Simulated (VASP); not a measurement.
Write the native input for VASP 6.6.1 that does the following.

| Item | Value |
| --- | --- |
| Task | single point |
| Functional | PBEsol |
| Potentials or basis | VASP PAW PBE potentials, release 64 (C, O, H) |
| Cutoff | 400 eV |
| k mesh | 1 × 1 × 1 |
| Occupations | gaussian, width 0.01 eV |
| Spin | no spin polarisation |
| Further INCAR settings | ALGO = Normal; EDIFF = 1e-06; NBANDS = 21; ISYM = 0 |

The structure of C3OH4 lies in POSCAR:

```
H4C3O                                   
1.0
   14.3087968257      0.0000000000      0.0000000000
    0.0000000000     14.8087968257      0.0000000000
    0.0000000000      0.0000000000     15.3087968257
  C               O               H             
     3     1     4
Selective dynamics
Direct
     0.5388529785000031    0.4989748381999988    0.4291853742999976   F   F   F
     0.5140593585947880    0.4717701949586311    0.5094894370951126   T   T   T
     0.4526496645521434    0.5273967203114389    0.5644673736381223   T   T   T
     0.4272999744682059    0.5067773820151120    0.6382764394429420   T   T   T
     0.5843651759539898    0.4586770506293754    0.3873775788331228   T   T   T
     0.5138099508504608    0.5632667374197824    0.4028953864932365   T   T   T
     0.5380715575118437    0.4078430314688203    0.5373602754004418   T   T   T
     0.4294404845202887    0.5923452862195779    0.5337557461715690   T   T   T
```

The input as run:

INCAR

```
PREC = Accurate
ENCUT = 400
EDIFF = 1E-6
ISMEAR = 0
SIGMA = 0.01
LREAL = F
LASPH = T
NELM = 60
ALGO = Normal
ISIF = 2
LWAVE = F
LCHARG = F
GGA = PS
NBANDS = 21
ISYM = 0
```

KPOINTS

```
Automatic mesh
0
Gamma
  1 1 1
```

Potentials or basis: VASP PAW PBE potentials, release 64 (C, O, H).

Launch:

```console
$ cat potpaw_PBE.64/C/POTCAR potpaw_PBE.64/O/POTCAR potpaw_PBE.64/H/POTCAR > POTCAR
$ mpirun -np 4 vasp_gam > vasp.out
```

It gave:

```
Largest force                   : 0.262 eV/Å
Gap between the frontier levels : 2.85 eV
```

Caveat: the standard files for N, O and F lose accuracy on very short bonds; the PAW data sets were made with another functional, which shifts forces and pressure a little.

Run time: 47 s on 4 MPI ranks on Intel(R) Xeon(R) Platinum 8488C (Sapphire Rapids), with other jobs on the host, peak memory 0.57 GiB a rank.
